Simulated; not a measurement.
**Cu2S: a single-point run**

The task is a single-point run on Cu2S. The structure is shown as the input types it. The cell is built on a prototype (antifluorite) and needn't be the phase found in nature.

Computed with an electronic-structure code (density functional or hybrid calculation with the settings of its input, plane waves (as first typed), unless a step's input says otherwise).

6 further runs of the same task are left out: 2 for a known fault of the program, 4 that didn't finish.

## (1) Starting point

Symmetry: Fm-3m, No. 225, cubic system. The conventional cell has a = 5.529 Å, b = 5.529 Å, c = 5.529 Å, α = 90.00°, β = 90.00°, γ = 90.00°. Around S (site symmetry m-3m) lie 8 Cu at 2.39 Å. Cu (site symmetry -43m) is surrounded by 4 S at 2.39 Å.

Structure file:

```
CELL_PARAMETERS angstrom
0.00000 2.76458 2.76458
2.76458 0.00000 2.76458
2.76458 2.76458 0.00000
ATOMIC_POSITIONS crystal
S 0.00000 0.00000 0.00000
Cu 0.25000 0.25000 0.25000
Cu 0.75000 0.75000 0.75000
```

## (2) The run

The input, input.yaml:

```yaml
crystal:
  lattice:
    - [0.0, 2.7645764526, 2.7645764526]
    - [2.7645764526, 0.0, 2.7645764526]
    - [2.7645764526, 2.7645764526, 0.0]
  atoms:
    - { symbol: S, position: [0.0, 0.0, 0.0] }
    - { symbol: Cu, position: [0.25, 0.25, 0.25] }
    - { symbol: Cu, position: [0.75, 0.75, 0.75] }
kpoints:
  mp_grid: { grid: [6, 6, 6] }
hamiltonian:
  xc: r2scan
scf:
  occupations: { method: fermi_dirac, width: 0.02 }
  n_extra_bands: 4
  max_iter: 55
output:
  forces: true
  stress: true
  eigenvalues: true
basis:
  ecutwfc: 160
```

Command:

```bash
$ dft run input.yaml --threads 4 --pin off --max-ram 3686MiB --backend cpu --events-out ev --progress --plain --runs-dir out
```

**Question.** How will this run end, and is anything wrong with its input?

The program finished normally, with warnings (cutoff below recommended). It gives a pressure of 76 GPa, which is large; a structure far from rest gives such values too, whatever the setting.

The suspect setting: basis.ecutwfc is 160. With so few plane waves the basis is incomplete by a wide margin. The potentials' recommended cutoff is 500 eV.

Run again and compare: delete basis.ecutwfc (the default then holds).

Run times: of two timed runs behind this (inputs of 3 atoms), the shorter needed 0.6 s of wall time and the longer 1.1 s, on 4 threads (processor not recorded). Among them: r2SCAN single point, 1.1 s. The program was a development build.
